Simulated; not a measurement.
Band gap by rung: rocksalt alloy of MgO and ZnO (6 of 32 Mg sites exchanged), 64 atoms

Calculated with an electronic-structure code (PAW, plane waves). The quasirandom cell (share of ZnO: 0.188) was relaxed with PBEsol at the single k point (¼, ¼, ¼) without its symmetry partners (volume and atoms (shape held); 6 s on NVIDIA GB300): a = 8.449 Å, b = 8.449 Å, c = 8.449 Å, α = 90.00°, β = 90.00°, γ = 90.00°. Gaps are single points on those atoms at Γ of the supercell, for fixed nuclei.

Measured:

- Zn0.19Mg0.81O: 5.5 eV, temperature not stated; optical gap from Tauc plot, x = 0.81 (Improved Open- Circuit Voltage in ZnO–PbSe Quantum Dot Solar Cells by Understanding and Reducing Losses Arising from the ZnO Conduction Band Tail, 2014)

**Question.** Estimate the gaps by PBE, r²SCAN, HSE06, HSE06 with spin–orbit coupling, their order, and how far each misses.

**Answer.** By rung:

```
               level of theory  gap (eV)  less 5.50 eV measured  wall time, shared host
                           PBE      3.18                  -2.32   2.2 s on NVIDIA GB300
                        r²SCAN      3.92                  -1.58   2.8 s on NVIDIA GB300
                         HSE06      5.04                  -0.46    11 s on NVIDIA GB300
HSE06 with spin–orbit coupling      5.04                  -0.46    77 s on NVIDIA GB300
```

HSE06 and HSE06 with spin–orbit coupling: nearest, off by 0.46 eV. The measured values are of another kind of gap or sample (direct transitions, onsets, confined or unannealed films), so the misses say little of the functionals. Films of this composition can hold two phases, and the source doesn't settle which was measured.

Only the rung that names it holds spin–orbit coupling. Temperature, zero-point motion and excitons are missing from all rungs, the cell holds one arrangement of the atoms, and its composition can differ a little from the sample's, whose structure and strain the source doesn't always state; a miss isn't the functional's alone.
